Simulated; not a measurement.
input.yaml

```yaml
crystal:
  lattice:
    - [0.0, 2.7835023068, 2.7835023068]
    - [2.7835023068, 0.0, 2.7835023068]
    - [2.7835023068, 2.7835023068, 0.0]
  atoms:
    - { symbol: Ca, position: [0.0, 0.0, 0.0] }
hamiltonian:
  xc: r2scan
  pseudopotentials:
    kind: paw
    paw:
      Ca: "pseudopotentials/Ca.paw"
basis:
  ecutwfc: 500
  fft_grid_basis: typed
kpoints:
  mp_grid: { grid: [10, 10, 10], shift: [0, 0, 0] }
magnetization:
  spin_polarized: false
scf:
  occupations: { method: gaussian, width: 0.01 }
  lower_state_search: "off"
output:
  stress: true
```

and its output:

```
Engine: dft, aarch64-unknown-linux-gnu
Pseudopotentials: kind: paw
Pseudopotential: Ca, paw, valence charge 10, recommended cutoff 500 eV (meta_gga) 
Functional definition: r2SCAN
  parameter k0 = 0.174
  parameter k1 = 0.065
  parameter a1 = 4.9479
  exchange = r2scan_x(k0 = k0, k1 = k1, a1 = a1)
  correlation = r2scan_c
Crystal: 1 atoms, lattice volume = 43.133 Å³
Basis set: ecut = 500 eV, 1067 PW (Γ), exchange–correlation on 120×120×120 points (64 copies of the dense FFT grid, shifted against one another)
Bands: 9, of which v1, the nominal top of the filled ones, is band 5 counted from 1 (4 counted from 0)
Symmetry: 48 space group operations
Space group: Fm-3m (ITA 225), of the structure as read, at distance tolerance 3.5e-5 Å
k-points: 47 of 1000
Non-local potential: Ca, projectors of the file, l = 0: 3, l = 1: 2, l = 2: 2
PAW form: soft (Blöchl's): semilocal exchange-correlation on the pseudo side does not see the compensation charge
PAW frozen core: Ca, regenerated for the run's functional (the file was generated under x = pbe(κ = 0.804, μ = 0.2195149727645171), c = pbe(β = 0.06672455060314922))
PAW one-centre angular grid: Ca, 302 points (default); XC on 160 Gauss nodes
Initial density: superposition of atomic densities (neutral atoms: chi_scale 0, normalization atom), corrected by the library's trained network
Initial wavefunctions: pseudopotential atomic-orbital guess
Functional: x = r2scan, c = r2scan; τ floored in thin density (d = 2e-4 eV/Å³)
SCF iter   1: F=-1821.672940 eV  HF=-1821.660727 eV  |F-HF|=1.22e-2  |Δ(HF+E_count)|=         —  Δρ=4.54e-3  dr2=9.77e-3  dr2_τ=1.10e-3  ethr=1.77e-3  ⟨swp⟩=6.0  Hψ=3564  notcnv=0
SCF iter   2: F=-1821.676840 eV  HF=-1821.676439 eV  |F-HF|=4.01e-4  |Δ(HF+E_count)|=   1.57e-2  Δρ=1.56e-3  dr2=8.02e-4  dr2_τ=9.55e-5  ethr=9.77e-5  ⟨swp⟩=2.7  Hψ=1176  notcnv=0  defer=2
SCF iter   3: F=-1821.676947 eV  HF=-1821.676866 eV  |F-HF|=8.11e-5  |Δ(HF+E_count)|=   4.27e-4  Δρ=5.30e-4  dr2=6.47e-5  dr2_τ=1.44e-5  ethr=8.02e-6  ⟨swp⟩=3.0  Hψ=795  notcnv=0  defer=2
SCF iter   4: F=-1821.676956 eV  HF=-1821.676956 eV  |F-HF|=1.92e-7  |Δ(HF+E_count)|=   8.97e-5  Δρ=3.75e-5  dr2=4.99e-7  dr2_τ=4.51e-8  ethr=6.47e-7  ⟨swp⟩=2.0  Hψ=795  notcnv=0  defer=2
iter 5 did not close the SCF: its close was put off for the readings that it lacked (scf_convergence_deferred on its scf_iter line)
SCF iter   5: F=-1821.676956 eV  HF=-1821.676956 eV  |F-HF|=1.21e-8  |Δ(HF+E_count)|=   2.67e-7  Δρ=5.24e-6  dr2=1.63e-8  dr2_τ=7.65e-10  ethr=4.99e-9  ⟨swp⟩=2.9  Hψ=633  notcnv=0  defer=2
SCF iter   6: F=-1821.676956 eV  HF=-1821.676956 eV  |F-HF|=5.68e-12  |Δ(HF+E_count)|=   1.01e-8  Δρ=3.71e-7  dr2=3.76e-11  dr2_τ=1.46e-11  ethr=1.63e-10  ⟨swp⟩=2.0  Hψ=1306  notcnv=0
SCF 1 converged in 6 iterations: F = -1821.676956 eV  dr2 = 3.76e-11
SCF converged after 6 iterations
Free energy (F): -1821.676956 eV
Harris-Foulkes:  -1821.676956 eV  (|F-HF|=5.68e-12)
Internal energy: -1821.676833 eV  (E = F + TS)
E sigma→0 (E₀):  -1821.676894 eV
Entropy (-TS):   -0.000123 eV (-0.123 meV/atom)
Fermi energy:    4.844117 eV
--- Per-component energies (eV) ---
  E_band       = -185.879271
  E_kinetic    = 274.862641
  E_local      = -852.866714  (includes V_loc(G=0)·N_el)
  E_nonlocal   = 63.126253
  E_hartree    = 284.843984
  E_xc         = -134.794270
  E_vxc        = -191.118876  (∫ρ·V_xc dr)
  E_paw        = -863.666553  (= ΣΔE_a)
  E_vpaw       = -61.143798  (= ΣTr[D̂ρ^β])
  E_aug_tail   = -0.000004  (compensation charges beyond the density's cutoff)
  E_vtau       = 11.573158  (kinetic-family band-sum trace: ∫τ·v_τ [+ j·A + Jᵃ·Aᵃ] dr)
  E_ewald      = -592.961503
  E_core_change = -0.220665  (= ΣΔE_core)
  E_smearing   = -0.000123  (= −TS)
  E_closure    = -0.000000  (closes the sum)
  Σ components = -1821.676956   (vs F -1821.676956, Δ=0.00e0)
--- Stress (GPa, compression-positive) ---
       -0.038935       0.000000      -0.000000
        0.000000      -0.038935       0.000000
        0.000000      -0.000000      -0.038935
  P = ⅓ Tr σ = -0.0389 GPa (-0.389 kbar)
```

Launched by

```sh
dft run input.yaml --threads 2 --pin off --max-ram 5120MiB --backend cpu --events-out ev --progress --plain --runs-dir out
```

On 2 threads of Arm Neoverse V1 (shared host) this took about 1.7 s of wall time and 3.1 s of CPU time, with 0.38 GiB at the peak.
